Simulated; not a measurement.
# Ba2ScRuO6: input and output

input.yaml

```yaml
crystal:
  lattice:
    - [0.0, 4.08965576, 4.08965576]
    - [4.08965576, 0.0, 4.08965576]
    - [4.08965576, 4.08965576, 0.0]
  atoms:
    - { symbol: Ru, position: [0.0, 0.0, 0.0], spin: -0.15 }
    - { symbol: Sc, position: [0.5, 0.5, 0.5] }
    - { symbol: Ba, position: [0.25, 0.25, 0.25] }
    - { symbol: Ba, position: [0.75, 0.75, 0.75] }
    - { symbol: O, position: [0.759190519, 0.240809481, 0.240809481] }
    - { symbol: O, position: [0.240809481, 0.759190519, 0.759190519] }
    - { symbol: O, position: [0.240809481, 0.759190519, 0.240809481] }
    - { symbol: O, position: [0.759190519, 0.240809481, 0.759190519] }
    - { symbol: O, position: [0.240809481, 0.240809481, 0.759190519] }
    - { symbol: O, position: [0.759190519, 0.759190519, 0.240809481] }
kpoints:
  mp_grid: { grid: [4, 4, 4], shift: [0.0, 0.0, 0.0] }
  band_path:
    path:
      - [0.375, 0.375, 0.75]
      - [0.0, 0.0, 0.0]
      - [0.5, 0.5, 0.5]
      - [0.5, 0.25, 0.75]
      - [0.5, 0.0, 0.5]
    npoints: 13
magnetization:
  spin_polarized: true
scf:
  occupations: { method: fermi_dirac, width: 0.0194 }
  lower_state_search: "off"
  max_iter: 200
hamiltonian:
  pseudopotentials: { kind: paw }
  xc: r2scan
basis:
  ecutwfc: 500
  fft_grid_basis: typed
output:
  forces: true
  stress: true
  eigenvalues: true
  bader: true
  populations: true
  elf: true
  write_potential: true
  volumetric_format: npy
  dos:
    e_range: [-12, 8]
    de: 0.05
    projected: { site_lists: { Ba: [Ba], O: [O], Ru: [Ru], Sc: [Sc] } }
checkpoint:
  read: saved_state
```

The run starts from an earlier solution of this cell. Magnetic state (reached from a saved solution, and it need not be the lowest): Ru1 down.

Excerpt of what it printed:

```
SCF iter   1: F=-23383.7308 eV  Δρ=9.59e-3  dr2=8.04e-3  dr2_τ=7.43e-3  dr2_m=3.52e-2  M=-3.000 μB ∫|m|=3.119 μB
SCF iter   2: F=-23383.7463 eV  Δρ=6.92e-3  dr2=4.34e-3  dr2_τ=5.89e-3  dr2_m=1.84e-2  M=-3.000 μB ∫|m|=3.118 μB  κ⁻¹=1.0e0(r=1)
SCF iter   3: F=-23383.7501 eV  Δρ=3.75e-3  dr2=6.09e-4  dr2_τ=2.03e-3  dr2_m=9.12e-3  M=-3.000 μB ∫|m|=3.118 μB  κ⁻¹=3.1e-1(r=2)
SCF iter   4: F=-23383.7529 eV  Δρ=2.17e-4  dr2=1.07e-4  dr2_τ=9.11e-6  dr2_m=2.11e-5  M=-3.000 μB ∫|m|=3.118 μB  κ⁻¹=4.9e-3(r=3)
SCF iter   5: F=-23383.7529 eV  Δρ=8.27e-5  dr2=1.34e-5  dr2_τ=1.67e-6  dr2_m=1.25e-6  M=-3.000 μB ∫|m|=3.118 μB
SCF iter   6: F=-23383.7531 eV  Δρ=5.53e-5  dr2=8.09e-6  dr2_τ=4.17e-7  dr2_m=2.30e-8  M=-3.000 μB ∫|m|=3.118 μB  κ⁻¹=1.0e0(r=1)
SCF iter   7: F=-23383.7531 eV  Δρ=2.92e-5  dr2=2.88e-6  dr2_τ=1.23e-7  dr2_m=1.35e-8  M=-3.000 μB ∫|m|=3.118 μB  κ⁻¹=2.8e-1(r=2)
SCF iter   8: F=-23383.7531 eV  Δρ=1.04e-5  dr2=5.55e-7  dr2_τ=1.19e-8  dr2_m=2.23e-9  M=-3.000 μB ∫|m|=3.118 μB  κ⁻¹=8.5e-2(r=3)
SCF iter   9: F=-23383.7531 eV  Δρ=5.45e-6  dr2=6.73e-8  dr2_τ=4.05e-9  dr2_m=4.26e-10  M=-3.000 μB ∫|m|=3.118 μB
Magnetization: -3.0000 μB (40.0000 up, 43.0000 down)
Absolute magnetization: 3.1240 μB (∫|ρ↑−ρ↓|, with the PAW one-centre terms)
Spin contamination: 0.0112 ħ² per cell (⟨S²⟩ above its minimum at these occupations)
Per-site moments (μB) at R_I (Å): [(-1.5718, 0.8125), (-0.0024, 0.8745), (-0.0088, 1.1933), (-0.0088, 1.1933), (-0.1299, 0.8125), (-0.1299, 0.8125), (-0.1299, 0.8125), (-0.1299, 0.8125), (-0.1299, 0.8125), (-0.1299, 0.8125)]
Free energy (F): -23383.7531 eV
Harris-Foulkes:  -23383.7531 eV  (|F-HF|=6.00e-8)
Internal energy: -23383.7531 eV  (E = F + TS)
E sigma→0 (E₀):  -23383.7531 eV
Fermi energy:    10.8042 eV
--- Per-component energies (eV) ---
  E_band       = -388.6445
  E_kinetic    = 2167.1379
  E_local      = -5376.0331  (includes V_loc(G=0)·N_el)
  E_nonlocal   = 814.1258
  E_hartree    = 1951.0048
  E_xc         = -1044.1608
  E_vxc        = -1343.4623  (∫ρ·V_xc dr)
  E_paw        = -15901.7884  (= ΣΔE_a)
  E_vpaw       = -635.1382  (= ΣTr[D̂ρ^β])
  E_aug_tail   = 0.0066  (compensation charges beyond the density's cutoff)
  E_vtau       = 82.7103  (kinetic-family band-sum trace: ∫τ·v_τ [+ j·A + Jᵃ·Aᵃ] dr)
  E_ewald      = -5993.4455
  E_core_change = -0.6003  (= ΣΔE_core)
  E_smearing   =  0.0000  (= −TS)
--- Stress (GPa, compression-positive) ---
       -2.0912       0.0000       0.0000
        0.0000      -2.0912       0.0000
        0.0000       0.0000      -2.0912
  P = ⅓ Tr σ = -2.0912 GPa (-20.912 kbar)
```

Origin: a known structure type with other elements, at an estimated volume, so it need not be a known compound.

Timing: the run behind this (10 atoms in its input) needed 64 s on 2 threads (processor not recorded). The program was a development build.
